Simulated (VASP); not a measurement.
Write the native input for VASP 6.6.1 that does the following.

```
Task                   : single point
Functional             : PBE
Potentials or basis    : VASP PAW PBE potentials, release 64 (Ni, Te)
Cutoff                 : 520 eV
k mesh                 : 6 × 6 × 6
Occupations            : gaussian, width 0.05 eV
Spin                   : collinear spin, random start
Starting moments       : [0.84, 0.0, 0.0] μB
Hubbard terms          : Ni d U = 4 eV
Further INCAR settings : ALGO = Normal; EDIFF = 1e-07; NBANDS = 22
```

The structure of NiTe2 lies in POSCAR:

```
NiTe2
1.0
    1.9467848400      1.1239767500      5.8858637800
   -1.9467848400      1.1239767500      5.8858637800
    0.0000000000     -2.2479535000      5.8858637800
Ni Te
1 2
Direct
    0.0000000000      0.0000000000      0.0000000000
    0.2520000000      0.2520000000      0.2520000000
    0.7480000000      0.7480000000      0.7480000000
```

The cell was built by a generator and needn't be a form met in nature.

These files were run (other wordings do the same):

INCAR

```
SYSTEM = NiTe2
PREC = Accurate
ENCUT = 520
EDIFF = 1E-7
ISMEAR = 0
SIGMA = 0.05
LREAL = .FALSE.
LASPH = .TRUE.
NELM = 100
ALGO = Normal
ISIF = 2
LWAVE = .FALSE.
LCHARG = .FALSE.
ISPIN = 2
MAGMOM = 0.84 0 0
LORBIT = 11
LMAXMIX = 4
LDAU = .TRUE.
LDAUTYPE = 2
LDAUL = 2 -1
LDAUU = 4 0
LDAUJ = 0 0
LDAUPRINT = 1
GGA = PE
NBANDS = 22
```

KPOINTS

```
regular mesh
0
G
  6 6 6
  0 0 0
```

Potentials or basis: VASP PAW PBE potentials, release 64 (Ni, Te).

Command:

```bash
$ cat potpaw_PBE.64/Ni/POTCAR potpaw_PBE.64/Te/POTCAR > POTCAR
$ mpirun -np 1 vasp_std > vasp.out
```

Results of the run:

```
Pressure                                              : -4.6 GPa
Largest force                                         : 0.586 eV/Å
Band gap on the k mesh                                : none (metal or under the smearing width)
Net moment                                            : 0.49 μB per cell
Site moments                                          : Ni +0.65; Te -0.06 μB
Valence electrons inside the program's atomic spheres : Ni 9.25; Te 3.29
```

Caveat: a cell with one magnetic atom can't hold antiferromagnetic order, which such compounds often take; the U is typed as a test and isn't derived for this compound.

It took 5.8 min on 1 thread of Intel(R) Xeon(R) Platinum 8375C CPU @ 2.90GHz (Ice Lake), on a shared host, peak memory 0.45 GiB.
